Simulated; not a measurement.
LiCl in the CsCl structure at its r2SCAN geometry, run in a PAW code at 4 levels of theory. All values are calculated for a non-magnetic cell, which may be hypothetical.

The r2SCAN input:
```yaml
crystal:
  lattice:
    - [3.2711235786, 0.0, 0.0]
    - [0.0, 3.2711235786, 0.0]
    - [0.0, 0.0, 3.2711235786]
  atoms:
    - { symbol: Li, position: [0.0, 0.0, 0.0] }
    - { symbol: Cl, position: [0.5, 0.5, 0.5] }
kpoints:
  mp_grid: { grid: [8, 8, 8] }
  band_path:
    path:
      - [0.0, 0.0, 0.0]
      - [0.0, 0.5, 0.0]
      - [0.5, 0.5, 0.0]
      - [0.5, 0.5, 0.5]
      - [0.0, 0.5, 0.5]
    npoints: 1
hamiltonian:
  xc: r2scan
scf:
  occupations: { method: fixed }
  n_extra_bands: 4
output:
  forces: true
  stress: true
  eigenvalues: true
```

Main results, then, where recorded, the levels near the gap in eV from the Fermi energy (columns number the bands from 0), one row a point of the path (Γ, X, M, R, M):
```
Crystal: 2 atoms, lattice volume = 35.002 Å³
Symmetry: 48 space group operations
Space group: Pm-3m (ITA 221)
```
```
Basis set: ecut = 500 eV, 895 PW (Γ)
k-points: 35 of 512
SCF converged after 6 iterations
Free energy (F): -1292.184161 eV
Fermi energy:    2.316796 eV
--- Stress (GPa, compression-positive) ---
       -0.000578       0.000000       0.000000
        0.000000      -0.000578       0.000000
        0.000000       0.000000      -0.000578
  P = ⅓ Tr σ = -0.0006 GPa (-0.006 kbar)
```
```tsv
band_0	band_1	band_2	band_3	band_4	band_5	band_6	band_7
-46.601	-14.855	-0.842	-0.842	-0.842	5.250	9.296	9.296
-46.599	-14.323	-4.024	-0.363	-0.363	6.703	10.489	10.969
-46.597	-13.796	-3.401	-3.401	0.000	5.817	10.850	10.850
-46.595	-13.329	-2.555	-2.555	-2.555	5.833	5.833	5.833
-46.597	-13.796	-3.401	-3.401	0.000	5.817	10.850	10.850
```

The r2SCAN gap is indirect, 5.25 eV (M to Γ), below the direct gap of 5.82 eV at M.

HSE06. Against the first input these blocks differ (the band path and keys that only write files left aside):
```yaml
kpoints:
  mp_grid: { grid: [6, 6, 6] }
hamiltonian:
  xc: hse06
```

```
Basis set: ecut = 420 eV, 691 PW (Γ)
k-points: 20 of 216
Exchange kernel: α = 0.2500, screened, ω = 0.2079 Å⁻¹, Wigner–Seitz truncation, v(0) = 1044.9780 eV·Å³, q-mesh 6×6×6
hybrid outer 1: dexx = +1.585e-3 eV, tail = 2.98e-6 eV
hybrid outer 2: dexx = +1.421e-8 eV, tail = 9.74e-9 eV, Δε = 1.47e-3 eV
hybrid SCF converged: 2 outer / 7 inner (+2 warm-up)
Free energy (F): -1288.090842 eV
Fermi energy:    1.768649 eV
--- Stress (GPa, compression-positive) ---
       -0.197576       0.000000       0.000000
        0.000000      -0.197576       0.000000
        0.000000       0.000000      -0.197576
  P = ⅓ Tr σ = -0.1976 GPa (-1.976 kbar)
```
```tsv
band_0	band_1	band_2	band_3	band_4	band_5	band_6	band_7
-48.174	-15.566	-0.883	-0.883	-0.883	5.680	9.961	9.961
-48.171	-15.009	-4.261	-0.377	-0.377	7.168	11.015	11.649
-48.168	-14.459	-3.592	-3.592	0.000	6.421	11.349	11.349
-48.166	-13.979	-2.684	-2.684	-2.684	6.426	6.426	6.426
-48.168	-14.459	-3.592	-3.592	0.000	6.421	11.349	11.349
```

HSE06 gives an indirect gap of 5.68 eV, from M to Γ; the least direct gap is 6.42 eV at M. The mean stress, -0.2 GPa, is small, and the program warns that its thresholds are loose for a hybrid's stress.

DDH-PBE0. Against the first input these blocks differ (the band path and keys that only write files left aside):
```yaml
crystal:
  host: atoms
kpoints:
  mp_grid: { grid: [6, 6, 6] }
hamiltonian:
  xc:
    exchange: pbe
    correlation: pbe
    exx: { coeff: inverse_dielectric }
```

```
ε∞ on k-mesh 4×4×4 of a primitive cell: xx 3.1072, yy 3.1072, zz 3.1072; 3/Tr ε∞, of that cell with its empty space = 0.3218319736809378
Basis set: ecut = 420 eV, 691 PW (Γ)
k-points: 20 of 216
hybrid outer 1: dexx = +4.628e-3 eV, tail = 1.72e-5 eV
hybrid outer 2: dexx = +1.103e-7 eV, tail = 6.25e-9 eV, Δε = 3.96e-3 eV
hybrid SCF converged: 2 outer / 8 inner (+2 warm-up)
Free energy (F): -1288.657818 eV
Fermi energy:    1.000203 eV
--- Stress (GPa, compression-positive) ---
       -0.449453       0.000000       0.000000
        0.000000      -0.449453       0.000000
        0.000000       0.000000      -0.449453
  P = ⅓ Tr σ = -0.4495 GPa (-4.495 kbar)
```
```tsv
band_0	band_1	band_2	band_3	band_4	band_5	band_6	band_7
-49.029	-15.995	-0.906	-0.906	-0.906	6.969	11.317	11.317
-49.027	-15.424	-4.397	-0.385	-0.385	8.487	12.423	13.072
-49.024	-14.860	-3.701	-3.701	0.000	7.728	12.755	12.755
-49.021	-14.369	-2.760	-2.760	-2.760	7.738	7.738	7.738
-49.024	-14.860	-3.701	-3.701	0.000	7.728	12.755	12.755
```

DDH-PBE0 gives an indirect gap of 6.97 eV, from M to Γ; the least direct gap is 7.73 eV at M. The mean stress, -0.4 GPa, is small, and the program warns that its thresholds are loose for a hybrid's stress.

Question: In the first input these blocks are replaced (the band path and keys that only write files left aside):
```yaml
kpoints:
  mp_grid: { grid: [6, 6, 6] }
hamiltonian:
  xc: pbe0
```
What comes out?

Answer:
```
Basis set: ecut = 420 eV, 691 PW (Γ)
k-points: 20 of 216
hybrid outer 1: dexx = +2.237e-3 eV, tail = 6.07e-6 eV
hybrid outer 2: dexx = +2.896e-8 eV, tail = 1.51e-8 eV, Δε = 2.33e-3 eV
hybrid SCF converged: 2 outer / 7 inner (+2 warm-up)
Free energy (F): -1288.341938 eV
Fermi energy:    1.371025 eV
--- Stress (GPa, compression-positive) ---
       -0.282145       0.000000       0.000000
        0.000000      -0.282145       0.000000
        0.000000       0.000000      -0.282145
  P = ⅓ Tr σ = -0.2821 GPa (-2.821 kbar)
```
```tsv
band_0	band_1	band_2	band_3	band_4	band_5	band_6	band_7
-48.201	-15.607	-0.887	-0.887	-0.887	6.391	10.709	10.709
-48.198	-15.048	-4.302	-0.376	-0.376	7.891	11.767	12.414
-48.195	-14.497	-3.622	-3.622	0.000	7.156	12.099	12.099
-48.193	-14.016	-2.698	-2.698	-2.698	7.159	7.159	7.159
-48.195	-14.497	-3.622	-3.622	0.000	7.156	12.099	12.099
```
The PBE0 gap is indirect, 6.39 eV (M to Γ), below the direct gap of 7.16 eV at M. The mean stress, -0.3 GPa, is small, and the program warns that its thresholds are loose for a hybrid's stress.

Small level splittings and stresses of the hybrids carry the error of their coarser meshes.

Totals of different functionals can't be compared.

The meshes of the hybrids are coarse, so their gaps aren't converged to the digits shown.

Run times: 8 timed runs behind this (inputs of 2 atoms) took 4.5 s to 2 min of wall time each (median 15 s), on 2 threads (processor not recorded). Among them: PBE band structure, 4.5 s; r2SCAN single point, 6.3 s; r2SCAN relaxation, 15 s; PBE relaxation, 15 s; PBE0 single point, 1.8 min; HSE06 single point, 2 min. Launch command: `dft run input.yaml --threads 2 --pin off --max-ram 2211MiB --backend cpu --events-out ev --progress --plain --runs-dir out`. The times give a sense of scale, and aren't a controlled comparison. The program was a development build.
